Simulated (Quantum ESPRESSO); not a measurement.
NbW: equation of state with PBE

The system is NbW.

```
CELL_PARAMETERS angstrom
2.80065 0.00000 0.00000
-1.40033 2.42543 0.00000
0.00000 0.00000 3.99328
ATOMIC_POSITIONS crystal
Nb 0.33333 0.66667 0.00000
W 0.66667 0.33333 0.50000
```

The cell was built by a generator and needn't be a form met in nature.

```yaml
Program: Quantum ESPRESSO 7.5
Task: equation of state
Functional: PBE
Potentials_or_basis: SSSP 1.3 efficiency PBE
Cutoff: 748 eV
Density_cutoff: 5987 eV
k_mesh: 11 × 11 × 7
Occupations: fermi-dirac, width 0.05 eV
Spin: no spin polarisation
```

The equilibrium volume is outside the volumes run.

Energy against volume, from the lowest point:
```csv
volume (Å³/atom),energy (meV/atom)
12.749,904.65
13.020,707.70
13.292,531.34
13.563,373.83
13.834,233.69
14.105,109.51
14.377,0.00
```

All runs of the series together: 4.5 min on 1 thread of Arm Neoverse V1 (shared host).

Spin-orbit coupling is left out, which matters for the levels of W.
